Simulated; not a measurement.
A plane-wave DFT run (scalar-relativistic PAW potentials unless the input names others): input and command.

```yaml
crystal:
  lattice:
    - [3.2007439811, 0.0, 0.0]
    - [-1.6003719905, 2.7719255986, 0.0]
    - [0.0, 0.0, 54.1639141489]
  atoms:
    - { symbol: Ti, position: [0.3333333334, 0.6666666667, 0.440370535], spin: 2.0 }
    - { symbol: Ti, position: [0.6666902933, 0.3333805866, 0.4028496866] }
    - { symbol: "N", position: [2.39626e-05, 4.79252e-05, 0.4216031132] }
    - { symbol: Cl, position: [0.6667007246, 0.3334014492, 0.4712440761] }
    - { symbol: Cl, position: [0.3333514114, 0.6667028227, 0.3718534898] }
    - { symbol: Ti, position: [0.1666666666, 0.3333333333, 0.5971503135] }
    - { symbol: Ti, position: [0.8333093674, 0.6666187348, 0.5596294663] }
    - { symbol: "N", position: [0.5000002124, 4.248e-07, 0.5783968869] }
    - { symbol: Cl, position: [0.8333280129, 0.6666560258, 0.6281465088] }
    - { symbol: Cl, position: [0.166676845, 0.3333536899, 0.5287559237] }
  periodic: [true, true, false]
basis:
  ecutwfc: 420
kpoints:
  mp_grid: { grid: [12, 12, 1] }
hamiltonian:
  xc: pbe
  dispersion: d3bj
scf:
  occupations: { method: gaussian, width: 0.1 }
  max_iter: 80
output:
  forces: true
  eigenvalues: true
  stress: true
```

```bash
dft run input.yaml --threads 4 --pin off --max-ram 10240MiB --backend cpu --events-out ev --progress --plain --runs-dir out
```

Task: What is wrong with this input?

Result: The program refuses it, because of a moment without spin polarisation (crystal.atoms[0].spin: not typed → 2.0). Without that key it is accepted.

Abridged log:
```
Error: inconsistent input (magnetization.spin_polarized): false but per-atom `spin:`, `per_species`, `initial_magnetization`, `magnetic_field`, or `spin_locking` is set
```